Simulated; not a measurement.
An ordered 8-atom cell of AlBAs₂ on the zincblende lattice, 8 atoms and 72 valence electrons in a cell of about 143 Å³, was run 7 times in a plane-wave code, each time on 4 threads of Intel(R) Xeon(R) Processor @ 2.50GHz (Skylake/Cascade Lake), on a shared host.

| run | k mesh | irreducible k | cutoff (eV) | plane waves | bands | SCF iterations | wall time | peak host memory (GiB) |
| --- | --- | --- | --- | --- | --- | --- | --- | --- |
| relaxation, PBE | 6×6×6 | 30 | 420 | 2873 | 44 | 46 | 55 s | 0.57 |
| relaxation, r2SCAN | 6×6×6 | 30 | 500 | 3651 | 44 | 36 | 82 s | 0.96 |
| bands, PBE | 8×8×8 | 59 | 420 | 2825 | 42 | 6 | ? | ? |
| single point, r2SCAN | 8×8×8 | 59 | 500 | 3651 | 42 | 7 | ? | ? |
| single point, HSE06 | 4×4×4 | 13 | 420 | 2825 | 42 | 18 | 5 min | 2.5 |
| single point, PBE+SOC | 8×8×8 | 59 | 420 | 2825 | 84 | 8 | ? | ? |
| single point, PBE0 | 4×4×4 | 13 | 420 | 2825 | 42 | 20 | 5.1 min | 2.5 |

Task: Estimate the missing times and memories.

Result:
```json
{"run": "single point, r2SCAN", "wall time": "31 s", "peak host memory (GiB)": "1"}
{"run": "single point, PBE+SOC", "wall time": "100 s", "peak host memory (GiB)": "2"}
{"run": "bands, PBE", "wall time": "25 s", "peak host memory (GiB)": "0.79"}
```

Only the levels marked +SOC include spin-orbit coupling.
